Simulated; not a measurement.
Computed with DFT PBE, scalar-relativistic, plane waves, PAW. All cells share a 420 eV cutoff and Γ-centred k meshes spaced at most about 0.3 Å⁻¹ (about 0.25 or finer for metals, 2π included). No spin polarisation.

Each guess is relaxed in cell and atoms at zero pressure, on a coarse mesh first where it starts far from rest and then on a converged one. The steps can't lower the symmetry of the start, but it can rise. Energies are static (0 K, no zero-point motion).

Two unrelaxed guesses for Nb2Te6Mo:

A.

```
Nb Te Mo
1.0
     4.71367    0.00000    0.00000
    -2.35683    4.08216    0.00000
     0.00000    0.00000   13.39537
Nb Te Mo
2 6 1
Direct
  0.33333 0.66667 0.00000
  0.66667 0.33333 0.00000
  0.33333 0.00000 0.89786
  0.00000 0.33333 0.89786
  0.66667 0.66667 0.89786
  0.33333 0.00000 0.10214
  0.00000 0.33333 0.10214
  0.66667 0.66667 0.10214
  0.00000 0.00000 0.00000
```

B.

```
Nb Te Mo
1.0
     3.72377    0.00000    0.00000
    -1.86188    3.22488    0.00000
     0.00000    0.00000   21.46384
Nb Te Mo
2 6 1
Cartesian
  0.0000 0.0000 17.8865
  0.0000 0.0000 3.5774
  1.8619 1.0749 1.7575
  1.8619 1.0749 8.9120
  1.8619 1.0749 16.0665
  0.0000 2.1499 19.7064
  0.0000 2.1499 5.3973
  0.0000 2.1499 12.5518
  0.0000 0.0000 10.7319
```

Task: Where do they end, and which end is lower?

Result: A ends lower, by 58 meV/atom. A: P-62m at 28.6 Å³/atom → P-62m at 31.9 Å³/atom; B: P-3m1 at 28.6 Å³/atom → P-3m1 at 28.8 Å³/atom. Counting Te atoms around Mo and Nb (those within 1.25 times the shortest such distance or 1.15 times the sum of covalent radii, 1.27 where that leaves under three), the end of A and the end of B both have Nb 6, Mo 6. End of A. Conventional cell: a = 6.296 Å, c = 8.358 Å. Around Nb lie 6 Te at 2.81 Å; Te has 1 Mo at 2.76 Å and 2 Nb at 2.81 Å; Mo is surrounded by 6 Te at 2.76 Å. End of B. Conventional cell: a = 3.631 Å, c = 22.706 Å. Nb is surrounded by 6 Te at 2.80–2.81 Å; around Te on its first site lie 3 Nb at 2.81 Å; Mo is surrounded by 6 Te at 2.76 Å; 2 more sites not described.

Cells without such a test can be saddle points. Shaken at random and relaxed again, the end of B came back. Weakly bound directions are ill-defined at this level, which has no dispersion term (P-62m, P-3m1), and this can change margins and order among such cells. Spin–orbit coupling, which can matter for Te, is left out.
